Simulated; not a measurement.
Computed with DFT PBE, scalar-relativistic, plane waves, PAW. Settings: cutoff 420 eV, Γ-centred meshes spaced at most about 0.3 Å⁻¹, and about 0.25 Å⁻¹ or finer for metals (2π included), Gaussian smearing. No spin polarisation.

Temperature and zero-point effects are left out.

Compare these two cells of Rb2Se3I, each relaxed at this level.

A.

```
Rb Se I
1.0
     5.73470   -2.33014    0.00000
     5.73470    2.33014    0.00000
    -2.53592    0.00000    9.82737
Rb Se I
2 3 1
Direct
  0.08811 0.08811 0.70311
  0.95278 0.95278 0.16549
  0.29619 0.29619 0.45422
  0.51290 0.51290 0.42852
  0.72486 0.72486 0.36286
  0.42516 0.42516 0.88581
```

B.

```
Rb Se I
1.0
     3.04084   -6.16053    0.00000
     3.04084    6.16053    0.00000
    -0.29914    0.00000    7.36188
Rb Se I
2 3 1
Direct
  0.47876 0.52124 0.50000
  0.80859 0.19141 0.00000
  0.79451 0.20549 0.50000
  0.05007 0.64721 0.59861
  0.35279 0.94993 0.40139
  0.49559 0.50441 0.00000
```

Question: Which would you expect to be lower, and how large is the difference?

Answer: B is lower, by 35 meV/atom. A has space group Cm (No. 8), 43.8 Å³/atom and no gap on its mesh; B has space group C2 (No. 5), 46.0 Å³/atom and no gap. Counting I or Se atoms around Rb (for each partner element, those within 1.25 times its shortest distance or 1.15 times the sum of covalent radii, where it is the nearest in units of that sum or under 1.3; a slash parts the counts of unlike sites), A has Rb 8 and B has Rb 7/9. A holds Se–Se nets (shortest 2.56 Å); B holds Se–Se chains (shortest 2.39 Å). The lower one is the more open, so pressure narrows the difference. In A, Rb on its first site has 2 Se at 3.57 Å, 3 I at 3.75–3.85 Å, 1 Se at 3.88 Å and 2 Se at 4.34 Å; around Se on its first site lie 3 Se at 2.56–2.57 Å and 1 Rb at 3.88 Å; around I lie 5 Rb at 3.62–3.85 Å; 3 more sites not described. In B, around Rb on its first site lie 7 Se at 3.52–3.89 Å and 2 I at 3.69 Å; Se on a site of symmetry 2 has 2 Se at 2.49 Å and 5 Rb at 3.69–3.89 Å; I has 5 Rb at 3.69–3.86 Å; 2 more sites not described. Both come from invented guesses.

Spin–orbit coupling, which can matter for I, is left out. In Cm, C2 an odd number of electrons in the primitive cell allows no gap without spin; a larger cell or a magnetic state could open one. A magnetic state wasn't ruled out in cells without spin, among them Cm, C2. Cells relaxed within their symmetry can be saddle points.
